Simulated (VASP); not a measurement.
Here is a VASP 6.6.1 calculation.

INCAR

```
SYSTEM = Rb
  PREC = Accurate
  ENCUT = 520
  EDIFF = 1E-6
  ISMEAR = -1
  SIGMA = 0.03
  LREAL = .False.
  LASPH = .True.
  NELM = 60
  ALGO = Normal
  ISIF = 2
  LWAVE = .False.
  LCHARG = .False.
  GGA = PE
  NBANDS = 10
```

The input KPOINTS:

```
Automatic mesh
0
Gamma
  11 11 11
  0 0 0
```

POSCAR

```
Rb
1.0
    0.0000000000      3.5757758667      3.5757758667
    3.5757758667      0.0000000000      3.5757758667
    3.5757758667      3.5757758667      0.0000000000
Rb
1
Direct
    0.0000000000      0.0000000000      0.0000000000
```

Potentials or basis: VASP PAW PBE potentials, release 64 (Rb_sv).

Command:

```bash
$ cat potpaw_PBE.64/Rb_sv/POTCAR > POTCAR
$ mpirun -np 1 vasp_std > vasp.out
```

(1) Predict the pressure.

(2) What does it give for the band gap on the k mesh?

Results:

(1) 0.0 GPa.

(2) none (metal or under the smearing width).

Cost: the PBE single point behind this took 44 s of wall time on one MPI rank of Intel Xeon Platinum 8488C (Sapphire Rapids). The host was shared with other jobs.
